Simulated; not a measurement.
The cell below belongs to a search over invented structures; it isn't taken from experiment.

Input and command of a plane-wave DFT calculation:

```yaml
crystal:
  lattice:
    - [3.1059847542, 0.0, 0.0]
    - [0.0, 3.1059847542, 0.0]
    - [0.0, 0.0, 17.8605114931]
  atoms:
    - { symbol: Al, position: [0.0, 0.0, 0.5744497792] }
    - { symbol: Al, position: [0.0, 0.0, 0.7436054015] }
    - { symbol: Al, position: [0.0, 0.0, 0.9146762606] }
    - { symbol: Al, position: [0.0, 0.0, 0.0853237394] }
    - { symbol: Al, position: [0.0, 0.0, 0.2563945985] }
    - { symbol: Al, position: [0.0, 0.0, 0.4255502208] }
    - { symbol: Ni, position: [0.5, 0.5, 0.5] }
    - { symbol: Pt, position: [0.5, 0.5, 0.6590224887] }
    - { symbol: Pt, position: [0.5, 0.5, 0.8278541323] }
    - { symbol: Pt, position: [0.5, 0.5, 0.0] }
    - { symbol: Pt, position: [0.5, 0.5, 0.1721458677] }
    - { symbol: Pt, position: [0.5, 0.5, 0.3409775113] }
basis:
  ecutwfc: 420
kpoints:
  mp_grid: { grid: [12, 12, 2] }
hamiltonian:
  xc: pbe
scf:
  occupations: { method: gaussian, width: 0.1 }
output:
  forces: true
  stress: true
  eigenvalues: true
relax:
  adjacent_minimum: "off"
  f_tol: 0.01
  max_steps: 80
  cell: { stress_tol: 0.05 }
```

```bash
dft run input.yaml --threads 4 --pin off --max-ram 8192MiB --backend cpu --events-out ev --progress --plain --runs-dir out
```

Processor: Intel(R) Xeon(R) Processor @ 2.50GHz (Skylake/Cascade Lake), 4 threads, on a host shared with other jobs.

How long does it run, and how much memory does it take?

About 2.1 min, peak memory 1 GiB. It solves 76 bands at 56 k points (after reduction by symmetry) with about 3365 plane waves (on the last cell), in 47 SCF iterations over 7 ionic steps.
